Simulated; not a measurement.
La₂Se₃ (P-3m1) at 2 levels of theory

One geometry, relaxed with PBE; plane waves with PAW potentials, scalar-relativistic. No spin polarisation. Gaps are the least over mesh and band path; pressure is positive in compression.

```cif
data_structure
_symmetry_space_group_name_H-M 'P-3m1'
_symmetry_Int_Tables_number 164
_cell_length_a 4.8494
_cell_length_b 4.8494
_cell_length_c 7.4793
_cell_angle_alpha 90.000
_cell_angle_beta 90.000
_cell_angle_gamma 120.000
_cell_volume 152.33
loop_
_atom_site_label
_atom_site_type_symbol
_atom_site_symmetry_multiplicity
_atom_site_Wyckoff_symbol
_atom_site_fract_x
_atom_site_fract_y
_atom_site_fract_z
_atom_site_occupancy
La1 La 2 d 0.66667 0.33333 0.76233 1
Se1 Se 2 d 0.66667 0.33333 0.35274 1
Se2 Se 1 a 0.00000 0.00000 0.00000 1
```

```csv
level,cutoff (eV),k mesh,gap (eV),pressure (GPa)
PBE,420,6×6×4,1.79,0.0
```

What comes out on the same cell with PBEsol?

```csv
level,cutoff (eV),k mesh,gap (eV),pressure (GPa)
PBEsol,420,6×6×4,1.72,-2.6
```

Spin-orbit coupling matters for the bands of heavy elements and is left out.

The cell was found from a structure generator's guess, not taken from experiment.

Wall time of the runs with 5 atoms in the input, where recorded: PBE cell relaxation, 49 s; PBE single point, 62 s; PBEsol single point, 65 s. They ran on one thread of Arm Neoverse V2. The times give a sense of scale, and aren't a controlled comparison. The hosts were shared, and the program was a development build.
